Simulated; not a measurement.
The guess for ZnSe was made by a generator: 4-connected net, two elements alternating (P3_121, No. 152). Lengths were set from tabulated atomic sizes, so they are only a guess.

```
Zn Se
1.0
     6.09433    0.00000    0.00000
    -3.04717    5.27785    0.00000
     0.00000    0.00000    3.59409
Zn Se
3 3
Cartesian
  1.8973 3.2863 0.0000
  2.2997 0.0000 1.1980
  -1.1498 1.9916 2.3961
  -1.8973 3.2863 0.5990
  1.1498 1.9916 1.7970
  3.7946 0.0000 2.9951
```

Level of theory: DFT PBE, scalar-relativistic, plane waves, PAW. Cutoff 420 eV, Gaussian smearing, Γ-centred meshes. Cell and atoms relax first on a coarse mesh and then on a converged one. In between, the cell is made exact in the group found at 0.06 Å. The steps can't lower the symmetry of their start. No spin polarisation.

A guess keeps its type if space group and coordination stay and the shape of the cell changes little (axis ratios within about 15 %, angles within 6°); the volume may change.

**Question.** Will the relaxed cell still be of the starting type?

**Answer.** It keeps its type. The symmetry stays P3_121 (No. 152). The volume per atom grows by 19.5 %, from 19.3 to 23.0 Å³. The shortest distance goes from 2.34 Å (Zn–Se) to 2.50 Å (Zn–Se). The ratio c/a of the conventional cell changes by a factor of 1.03. Counting neighbours within 15 % of an atom's shortest distance, the start has Se 4, Zn 4 and the end Se 4, Zn 4.

The last run used a 6×6×8 mesh (in the run's order of axes) for its 6-atom cell and Gaussian smearing of 0.02 eV. A later test with randomly moved atoms came back to the same energy, though modes that don't fit the test's cell weren't probed.

Wall time of the runs with 6 atoms in the input, where recorded: PBE single point, 9.3 s; PBE cell relaxation (2 runs), 70 s to 2.1 min each. They ran on one thread of Arm Neoverse V1. Launch command: `dft run input.yaml --threads 1 --pin off --max-ram 2560MiB --backend cpu --events-out ev --progress --plain --runs-dir out`. This isn't a like-for-like benchmark. The hosts were shared, so the times are rough. The program was a development build.
